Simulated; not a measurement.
Theory: DFT PBE, scalar-relativistic, plane waves, PAW. Settings: cutoff 420 eV, Γ-centred meshes spaced at most about 0.3 Å⁻¹, and about 0.25 Å⁻¹ or finer for metals (2π included), Gaussian smearing. No spin polarisation.

Each guess is relaxed in cell and atoms at zero pressure, on a coarse mesh first where it starts far from rest and then on a converged one. The steps can't lower the symmetry of the start, but it can rise. Energies are static (0 K, no zero-point motion).

Two unrelaxed guesses for Si3AsF:

Guess 1.

```
CELL_PARAMETERS angstrom
4.19299 0.00000 0.00000
0.00000 4.19299 0.00000
0.00000 0.00000 4.19299
ATOMIC_POSITIONS crystal
Si 0.00000 0.50000 0.50000
Si 0.50000 0.00000 0.50000
Si 0.50000 0.50000 0.00000
As 0.00000 0.00000 0.00000
F 0.50000 0.50000 0.50000
```

Guess 2.

```
CELL_PARAMETERS angstrom
2.79961 1.61635 3.19882
-2.79961 1.61635 3.19882
0.00000 -3.23271 3.19882
ATOMIC_POSITIONS crystal
Si 0.50000 0.75143 0.24857
Si 0.24857 0.50000 0.75143
Si 0.75143 0.24857 0.50000
As 0.00000 0.00000 0.00000
F 0.50000 0.50000 0.50000
```

**Question.** Do they relax into the same structure? If not, which is lower?

**Answer.** No. Guess 2 ends lower, by 0.46 eV/atom. Guess 1: Pm-3m at 14.7 Å³/atom → Pm-3m (antiperovskite type) at 17.7 Å³/atom; Guess 2: R32 at 17.4 Å³/atom → R32 at 19.3 Å³/atom. Counting As or Si atoms around F (for each partner element, those within 1.25 times its shortest distance or 1.15 times the sum of covalent radii, where it is the nearest in units of that sum or under 1.3; the shortest distance is added where it is long for a bond), the end of guess 1 has F 6 from 2.2 Å and the end of guess 2 has F 3 from 2.2 Å. The end of guess 2 holds Si–Si chains (shortest 2.47 Å); in the end of guess 1 the shortest Si–Si distance is 3.15 Å. End of guess 1. Conventional cell: a = 4.458 Å. Si is surrounded by 2 F at 2.23 Å, 4 As at 3.15 Å and 8 Si at 3.15 Å; As has 12 Si at 3.15 Å; F is surrounded by 6 Si at 2.23 Å. End of guess 2. Conventional cell: a = 6.726 Å, c = 7.402 Å. Around Si lie 1 F at 2.17 Å, 2 Si at 2.47 Å and 2 As at 2.59 Å; As is surrounded by 6 Si at 2.59 Å; around F lie 3 Si at 2.17 Å.

Ends held by symmetry can be saddle points. Even the lowest of the cells shown lies +0.06 eV/atom against the elements. Some structure types and database cells were kept out of the candidates from the start, so a known form may be missing.
